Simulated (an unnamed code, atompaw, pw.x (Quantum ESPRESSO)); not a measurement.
# What a changed setting does to a pw.x run (bcc I)

Potential: PAW, atompaw 4.2.0.5, PBE; core [Ar] 3d10, reference 4s2 4p6 4d10 5s2 5p5; waves: 4s (bound): rc 1.00 bohr; 5s (bound): rc 1.25 bohr; 4p (bound): rc 1.15 bohr; 5p (bound): rc 1.70 bohr; 4d (bound): rc 1.70 bohr; 4d channel at 1.05 Ry: rc 1.70 bohr; local part: bessel scheme, radius 1.40 bohr; core correction: smooth core density matched at 1.50 bohr; augmentation: besselshape compensation charge, radius 1.65 bohr; PAW radius 1.70 bohr; waves and projectors: custom polynom vanderbiltortho.

The reference run (k-mesh 11³, cutoffs 170/900 Ry, Fermi–Dirac 0.01 Ry, mixing_beta 0.4, conv_thr 1e-9, no spin) gives -0.06 GPa at 36.707 Å³/atom, where all-electron LAPW gives -0.14 GPa. This run, with its own iteration cap, changes conv_thr to 1.0, a wrong or extreme entry chosen on purpose.

```
&control
  calculation='scf', prefix='x', pseudo_dir='./', outdir='./tmp', tstress=.true., disk_io='none'
/
&system
  ibrav=0, nat=1, ntyp=1, ecutwfc=170, ecutrho=900, nbnd=21,
  occupations='smearing', smearing='fd', degauss=0.01
/
&electrons
  conv_thr=1, mixing_beta=0.4, electron_maxstep=70
/
ATOMIC_SPECIES
I 1.0 I.UPF
CELL_PARAMETERS angstrom
  -2.09361249 2.09361249 2.09361249
  2.09361249 -2.09361249 2.09361249
  2.09361249 2.09361249 -2.09361249
ATOMIC_POSITIONS crystal
I 0.0000 0.0000 0.0000
K_POINTS automatic
11 11 11 0 0 0
```

```bash
pw.x < I.scf.in > I.scf.out
```

How does the run end?

It converges in 1 iterations; the free energy moves by +2.0 meV/atom and the pressure by -38.22 GPa. The result is not a property of the crystal.

```
Message from routine setup:
     using ibrav=0 with symmetry is DISCOURAGED, use correct ibrav instead
     lattice parameter (alat)  =       6.8526  a.u.
     unit-cell volume          =     247.7111 (a.u.)^3
     number of electrons       =        25.00
     number of Kohn-Sham states=           21
     kinetic-energy cutoff     =     170.0000  Ry
     charge density cutoff     =     900.0000  Ry
     scf convergence threshold =      1.0E+00
     Exchange-correlation= SLA PW PBX PBC
     number of k points=    56  Fermi-Dirac smearing, width (Ry)=  0.0100
     iteration #  1     ecut=   170.00 Ry     beta= 0.40
     the Fermi energy is     8.0715 ev
!    total energy              =    -903.04971804 Ry
     estimated scf accuracy    <       0.00061360 Ry
     smearing contrib. (-TS)   =      -0.00780880 Ry
     convergence has been achieved in   1 iterations
          total   stress  (Ry/bohr**3)                   (kbar)     P=     -382.74
     Message from routine punch:
     Nothing written, as per user request (disk_io='none')
```

The run took about 45 s on one core of a shared server CPU.

Quantum ESPRESSO was version 7.5.
